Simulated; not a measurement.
# CuF: how the settings move a single-point run

Question: which choices in the input matter for CuF? The cell is built on a prototype (zincblende) and needn't be the phase found in nature.

Computed with an electronic-structure code (reference: DFT, PBE, plane waves, PAW, unless a step's input says otherwise).

2 further runs of the same task are left out: 1 for a known fault of the program, 1 that didn't finish.

**1. The system as given**

The structure is cubic, space group F-43m (No. 216). Conventional cell: a = 4.780 Å, b = 4.780 Å, c = 4.780 Å, α = 90.00°, β = 90.00°, γ = 90.00°. Around Cu (site symmetry -43m) lie 4 F at 2.07 Å. Around F (site symmetry -43m) lie 4 Cu at 2.07 Å.

Coordinates:

```xyz
2
Lattice="0.0000 2.3899 2.3899 2.3899 0.0000 2.3899 2.3899 2.3899 0.0000" Properties=species:S:1:pos:R:3 pbc="T T T"
Cu    0.0000    0.0000    0.0000
F     1.1950    1.1950    1.1950
```

**2. Reference**

input.yaml

```yaml
crystal:
  lattice:
    - [0.0, 2.3899233603, 2.3899233603]
    - [2.3899233603, 0.0, 2.3899233603]
    - [2.3899233603, 2.3899233603, 0.0]
  atoms:
    - { symbol: Cu, position: [0.0, 0.0, 0.0] }
    - { symbol: F, position: [0.25, 0.25, 0.25] }
kpoints:
  mp_grid: { grid: [6, 6, 6] }
hamiltonian:
  xc: pbe
scf:
  occupations: { method: fermi_dirac, width: 0.02 }
  n_extra_bands: 4
output:
  forces: true
  stress: true
  eigenvalues: true
  write_density: true
  write_potential: true
  elf: true
  volumetric_format: npy
```

Run with:

```sh
> dft run input.yaml --threads 4 --pin off --max-ram 3686MiB --backend cpu --events-out ev --progress --plain --runs-dir out
```

**3. Changing settings: ecutwfc 600**

Changes to input.yaml since step 2:

```diff
@@ -19,5 +19,3 @@
   eigenvalues: true
-  write_density: true
-  write_potential: true
-  elf: true
-  volumetric_format: npy
+basis:
+  ecutwfc: 600
```

**4. Changed: xc pbesol**

Changes to input.yaml since step 2:

```diff
@@ -11,3 +11,3 @@
 hamiltonian:
-  xc: pbe
+  xc: pbesol
 scf:
@@ -19,5 +19 @@
   eigenvalues: true
-  write_density: true
-  write_potential: true
-  elf: true
-  volumetric_format: npy
```

What does the calculation give? Wanted: for each run, ending; energy change; pressure; gap; force.

**Answer**, as computed:

| run | ending | energy change | pressure (GPa) | gap (eV) | force (eV/Å) | cycles | time |
| --- | --- | --- | --- | --- | --- | --- | --- |
| reference | converged | 0 | 4.3 | 0.00 | 0.00 | 8 | 0.49 s |
| 1: ecutwfc 600 | converged | -5.2 meV/atom | 4.3 | 0.00 | 0.00 | 8 | 0.52 s |
| 2: xc pbesol | converged | not comparable | -0.9 | 0.00 | 0.00 | 9 | 0.47 s |

Times don't compare one to one where runs were asked for different outputs or read a saved state (see the inputs); cycles may leave out searches for a lower state.

Residual by cycle in the longest SCF loop of each run; runs are numbered as in the table. The quantity is the density residual dr2, in eV.

```csv
cycle,reference,run 1,run 2
1,0.0129,0.0121,0.107
2,0.00528,0.00658,0.347
3,0.00872,0.00296,0.0145
4,0.00476,0.00233,0.00459
5,1.5e-4,3.2e-4,5.7e-4
6,2.5e-5,4.6e-6,3.2e-4
7,6.4e-7,1.3e-7,2.7e-5
8,7.2e-9,4.7e-9,9.6e-7
9,-,-,9.9e-8
```

**Reading.** «ecutwfc 600» moves the energy by -5.2 meV/atom. The pressure spans -0.9 to 4.3 GPa over the reference and the converged variants.

Timing: 3 timed runs behind this (inputs of 2 atoms) took 0.47 to 0.52 s of wall time each, on 4 threads of Arm Neoverse V1. For example: PBE single point, 0.49 s. The hosts were shared, so the times are rough. The program was a development build.
